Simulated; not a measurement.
InGaN2 (ordering on zincblende) under strain

An ordered 4-atom cell of InGaN2 on the zincblende lattice (P-4m2), relaxed with r2SCAN. It is tetragonal, P-4m2 (No. 115); a = 3.340 Å, c = 4.792 Å in the conventional setting, 13.36 Å³ an atom. Ga has 4 N at 1.97 Å; N has 2 Ga at 1.97 Å and 2 In at 2.14 Å; In has 4 N at 2.14 Å.

The axes x, y and z are those of this cell:
```
CELL_PARAMETERS angstrom
3.34001 0.00000 0.00000
0.00000 3.34001 0.00000
0.00000 0.00000 4.79178
ATOMIC_POSITIONS crystal
Ga 0.00000 0.00000 0.00000
N 0.00000 0.50000 0.21988
In 0.50000 0.50000 0.50000
N 0.50000 0.00000 0.78012
```

Unstrained: The PBE gap is direct at Γ: 0.324 eV. The r2SCAN gap is direct at Γ: 0.643 eV. With HSE06 the gap is 1.370 eV and direct, at Γ. Meshes: PBE 8×8×6, r2SCAN 8×8×6, HSE06 6×6×4. Strains are changes of length per length, and xy shears are angles. After each strain the atoms were relaxed again with r2SCAN within the symmetry that the strain leaves, so tilts or polar shifts that break it weren't tested; points keep the names that they have in the unstrained zone. No spin polarisation and no zero-point or thermal motion; the cell was built from a prototype and may be hypothetical.

Changes of the least gap in eV (an overlap counts as a negative gap):

| strain | volume change (%) | space group | PBE | r2SCAN | HSE06 | energy rise, r2SCAN (meV/atom) |
| --- | --- | --- | --- | --- | --- | --- |
| xy shear, engineering strain (angle) -5.82 % | -0.1 | C222 | -0.113 | -0.114 | -0.116 | 6.2 |
| uniaxial -5.19 % along z | -5.2 | P-4m2 | +0.279 | +0.290 | +0.323 | 26.5 |

Xy shear, engineering strain (angle) -5.82 %. HSE06: the gap goes from 1.370 to 1.254 eV (-0.116 eV); with r2SCAN the top three valence levels at Γ, grouped 2+1 from the top over 354 meV, become 1+1+1 over 457 meV. Stress change with r2SCAN, compression positive: xx -0.21, yy -0.21, zz +0.33, xy +2.55 GPa.

Uniaxial -5.19 % along z, other directions held. HSE06: the gap goes from 1.370 to 1.693 eV (+0.323 eV); with r2SCAN the top three valence levels at Γ, grouped 2+1 from the top over 354 meV, become 2+1 over 248 meV. Stress change with r2SCAN, compression positive: xx +8.43, yy +8.43, zz +12.41 GPa.

No spin-orbit coupling is included; it can move band edges with weight on the heavy atoms by tenths of an eV.

The meshes of the hybrids are coarse, so their gaps aren't converged to the digits shown.

The splittings at Γ are without spin-orbit coupling, which regroups them where it is of like size or larger.

Wall-clock times with 4 atoms in the input: PBE single point (2 runs), 1.8 to 2.7 s each on 4 threads; PBE band structure, 5.8 s on 2 threads; r2SCAN single point (3 runs), 4.8 to 11 s each on 2 to 4 threads; PBE relaxation, 29 s on 2 threads; r2SCAN relaxation, 33 s on 2 threads; HSE06 single point (3 runs), 41 to 87 s each on 2 to 4 threads. The processor wasn't recorded. Launch command of the longest: `dft run input.yaml --threads 2 --pin off --max-ram 2211MiB --backend cpu --events-out ev --progress --plain --runs-dir out`. Each time covers all that its run computed. The program was a development build.
